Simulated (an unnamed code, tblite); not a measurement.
## A script for MgO (GFN2-xTB)

These are simulated results from tblite 0.8.0, not measurements. The cell was built from a prototype and was relaxed with r2SCAN in plane waves (unnamed code). It may be hypothetical. It is a single sheet, repeated along a and b, with vacuum along c. All runs are without spin polarisation.

The sheet's in-plane cell has a = 3.273 Å, b = 3.273 Å (γ = 120.0°), and its outermost atoms lie 0.00 Å apart along the normal. Mg is surrounded by 3 O at 1.89 Å; O is surrounded by 3 Mg at 1.89 Å.

tblite solves periodic systems at the zone centre alone, so the script builds a cluster of 3×3×1 conventional cells (18 atoms), which folds in a coarse mesh of k points.

run.py reads:

```python
import json
from ase import Atoms
from ase.build import make_supercell
from ase.units import Bohr, GPa, Hartree
from tblite.interface import Calculator

atoms = Atoms(['Mg', 'O'],
              cell=[[3.27291, -0.0, 0.0], [-1.636455, 2.834424, 0.0], [0.0, 0.0, 24.6]],
              scaled_positions=[[0.333333, 0.666667, 0.333333], [0.666667, 0.333333, 0.333333]],
              pbc=True)
cluster = make_supercell(atoms, [[3, 0, 0], [0, 3, 0], [0, 0, 1]])
calc = Calculator('GFN2-xTB', cluster.numbers, cluster.positions / Bohr, lattice=cluster.cell[:] / Bohr, periodic=cluster.pbc)
calc.set('temperature', 0.02 / Hartree)
calc.set('max-iter', 150)
res = calc.singlepoint()
levels = res.get('orbital-energies') * Hartree
nv = round(res.get('orbital-occupations').sum() / 2)
cells = len(cluster) // len(atoms)
out = {'energy_per_cell': res.get('energy') * Hartree / cells, 'homo': levels[nv - 1], 'lumo': levels[nv],
       'stress': (-res.get('virial') * Hartree / cluster.get_volume() / GPa).tolist(), 'charges': res.get('charges')[:len(atoms)].tolist(), 'electrons': 2 * nv / cells}
json.dump(out, open('results.json', 'w'))
for key, value in out.items():
    print(key, value)
```

Command: `python run.py`.

What it printed:

```
------------------------------------------------------------
  cycle        total energy    energy error   density error
------------------------------------------------------------
      1     -38.30847046850  -3.8367057E+01   5.4682410E-01
      2     -41.46973499332  -3.1612645E+00   2.7933332E-01
      3     -41.98695645104  -5.1722146E-01   6.9762818E-01
      4     -37.07368029055   4.9132762E+00   2.3772598E+00
      5     -41.28078457299  -4.2071043E+00   2.0594649E-01
      6     -40.82235640998   4.5842816E-01   1.0188562E+00
      7     -41.80302637579  -9.8066997E-01   5.9420098E-01
      8     -42.39657786917  -5.9355149E-01   1.4280798E-01
      9     -42.37304266134   2.3535208E-02   8.4048593E-02
     10     -42.39286002018  -1.9817359E-02   8.9594010E-02
     11     -42.33470917706   5.8150843E-02   1.2487403E-01
     12     -42.39075694974  -5.6047773E-02   6.3711565E-02
     13     -42.40041921458  -9.6622648E-03   2.9760331E-02
     14     -42.40261768265  -2.1984681E-03   1.2476516E-02
     15     -42.40275906077  -1.4137812E-04   9.8842840E-03
     16     -42.40286143558  -1.0237481E-04   7.1448230E-03
     17     -42.40288935365  -2.7918071E-05   6.0297117E-03
     18     -42.40289536338  -6.0097227E-06   5.9053568E-03
     19     -42.40293128794  -3.5924564E-05   3.8347183E-03
     20     -42.40294570914  -1.4421202E-05   2.3765879E-03
     21     -42.40294913613  -3.4269867E-06   1.8190153E-03
     22     -42.40295007305  -9.3692648E-07   1.6050608E-03
     23     -42.40295162464  -1.5515861E-06   1.1111265E-03
     24     -42.40295273082  -1.1061778E-06   5.0108424E-04
     25     -42.40295297998  -2.4916157E-07   1.4445530E-04
     26     -42.40295300211  -2.2132312E-08   6.3310969E-06
------------------------------------------------------------

energy_per_cell -128.20479141261973
homo -12.8735978711701
lumo -12.46454051698208
stress [[-1.5567213586106026, -6.6644525928688376e-06, 4.8668981017589806e-15], [-6.664452592880777e-06, -1.5567281498082106, 2.092293219248394e-15], [4.8668981017589806e-15, 2.092293219248394e-15, 0.21092681088904014]]
charges [0.5098409032524132, -0.5098420455292147]
electrons 8.0
```

The cycle table is in hartree for the whole cluster, and the lines after it are in eV (the energy for one cell). The printed stress is in GPa and positive in compression, and the pressure is its mean diagonal, here averaged over the vacuum too.

GFN2-xTB gives a gap of 0.41 eV. On the same cell, plane-wave PBE (unnamed code, 12×12×1 k points and the special points) gives a gap of 3.44 eV and r2SCAN a gap of 4.06 eV; on shared hosts these took about 6.8 and 16 core-seconds on the 2-atom cell. Semilocal gaps usually lie below measured ones. xTB was fitted to molecules, so gaps, charges and pressures of solids can be far off, and the gap also depends on the size of the cluster.

xTB was fitted mostly to molecules, and a small cluster samples few k points, so gaps, pressures and kinks along a curve can be far from a solid's.
